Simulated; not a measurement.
Theory: DFT PBE, scalar-relativistic, plane waves, PAW. All cells share a 420 eV cutoff and Γ-centred k meshes spaced about 0.3 Å⁻¹ or finer (0.25 for metals, 2π included). Collinear spin where magnetic atoms keep a moment.

Temperature and zero-point effects are left out.

Compare these two cells of ZnO₅, each relaxed at this level.

A. (ferromagnetic moments up to 0.6 μB)

```
CELL_PARAMETERS angstrom
6.49082 0.00000 0.00000
-3.24541 5.62122 0.00000
0.00000 0.00000 3.58269
ATOMIC_POSITIONS crystal
Zn 0.00000 0.00000 0.00000
O 0.33333 0.66667 0.33107
O 0.66667 0.33333 0.33107
O 0.66667 0.33333 0.66893
O 0.33333 0.66667 0.66893
O 0.00000 0.00000 0.50000
```

B. (opposed moments up to 0.6 μB)

```
CELL_PARAMETERS angstrom
3.29958 0.00000 0.00000
-1.64979 2.85752 0.00000
0.00000 0.00000 12.43840
ATOMIC_POSITIONS crystal
Zn 0.00000 0.00000 0.01405
O 0.66667 0.33333 0.28508
O 0.66667 0.33333 0.38307
O 0.00000 0.00000 0.61797
O 0.00000 0.00000 0.71594
O 0.33333 0.66667 0.01389
```

Question: Which form is favoured at zero pressure, and by what margin per atom?

Answer: B is lower, by 204 meV/atom. A has space group P6/mmm (No. 191), 21.8 Å³/atom and a gap of 0.57 eV on its mesh; B has space group P3m1 (No. 156), 19.5 Å³/atom and a gap of 0.05 eV. Counting O atoms around Zn (those within 1.25 times the shortest such distance or 1.15 times the sum of covalent radii, 1.27 where that leaves under three), A has Zn 2 and B has Zn 3. A and B both hold O–O pairs. Their magnetic states differ too, which can make part of the margin. In A, around Zn lie 2 O at 1.79 Å; around O on a site of symmetry 3m lies 1 O at 1.21 Å; O on a site of symmetry 6/mmm is surrounded by 2 Zn at 1.79 Å. In B, around Zn lie 3 O at 1.91 Å; around O on its first site lies 1 O at 1.22 Å; O on its second site has 1 O at 1.22 Å; 3 more sites not described. Both come from trial cells of a structure search.

No dispersion correction is applied, so the spacing and binding between layers, chains or molecules are poorly described (P6/mmm, P3m1), and this can change margins and order among such cells. Kohn–Sham gaps at this level usually fall short of measured ones. Another magnetic order may lie lower. Small gaps are read on the mesh alone, and bands can cross between its points. B has imaginary phonons (to 62i cm⁻¹), so it is a saddle point at this level. A kick in its own cell came back all the same. Other cells relaxed within their symmetry can be saddle points.

Wall-clock times, where recorded: PBE cell relaxation (2 runs, 6 atoms), 30 s to 8.6 min each on one thread; PBE phonon run, 4.8 min on 3 threads. They ran on Intel Xeon Platinum 8488C (Sapphire Rapids). Launch command of the longest: `dft run input.yaml --threads 1 --pin off --max-ram 2560MiB --backend cpu --events-out ev --progress --plain --runs-dir out`. The times give a sense of scale, and aren't a controlled comparison. The hosts were shared, so the times are rough. The program was a development build.
